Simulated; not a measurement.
# Si3Mo5 at a changed volume: Coordination and Mo-95 quadrupole coupling

Cell: a structure deposited in the COD, relaxed with PBE at fixed cell and then changed (volume scaled by 0.98, ions relaxed).

```cif
data_Si3Mo5
_symmetry_space_group_name_H-M 'I4/mcm'
_symmetry_Int_Tables_number 140
_cell_length_a 9.5554
_cell_length_b 9.5554
_cell_length_c 4.8671
_cell_angle_alpha 90.000
_cell_angle_beta 90.000
_cell_angle_gamma 90.000
loop_
_atom_site_label
_atom_site_type_symbol
_atom_site_symmetry_multiplicity
_atom_site_Wyckoff_symbol
_atom_site_fract_x
_atom_site_fract_y
_atom_site_fract_z
Si1 Si 4 a 0.0000 0.0000 0.2500
Si3 Si 8 h 0.6675 0.1675 0.5000
Mo7 Mo 4 b 0.5000 0.0000 0.7500
Mo9 Mo 16 k 0.0766 0.2239 0.0000
```

One atom of each set is listed; the run and its k-mesh use a cell of 16 atoms with edges of 7.18, 7.18, 7.18 Å.

All values are calculated (DFT, PBE, plane waves and PAW, scalar-relativistic, 420 eV cutoff, Γ-centred 8×8×8 k-points, Fermi–Dirac smearing 0.05 eV), not measured.

Q(Mo-95) = -22.00 mb.

Problem. Rank these Mo sites by |C_Q|, smallest first.
A. Mo9: 6 Si at 2.50–2.78 Å, 9 Mo at 2.70–3.20 Å
B. Mo7: 10 Mo at 2.43–3.00 Å, 4 Si at 2.57 Å

Solution. B (1.27 MHz, η = 0.00), A (2.44 MHz, η = 0.78).

An axis of threefold or higher order runs through Mo7, so V_zz lies along it and η is zero.

The run finds no gap above 0.1 eV (a metal, or nearly one), so the gradients can move by 10 % or more with the k-mesh. Without spin–orbit coupling (the program notes it for Mo) the gradients can shift by some per cent, and by up to a factor of two, as the program warns. At this changed cell the PBE pressure is 10 GPa.

The run behind this (16 atoms in its input) took 31 s (wall time) on 4 threads of Intel Xeon Platinum 8375C (Ice Lake), with a peak memory of 1.6 GiB. The command was `dft run input.yaml --threads 4 --pin off --max-ram 8192MiB --backend cpu --events-out ev --progress --plain --runs-dir out`. The host was shared, so the time is rough. The program was a development build.
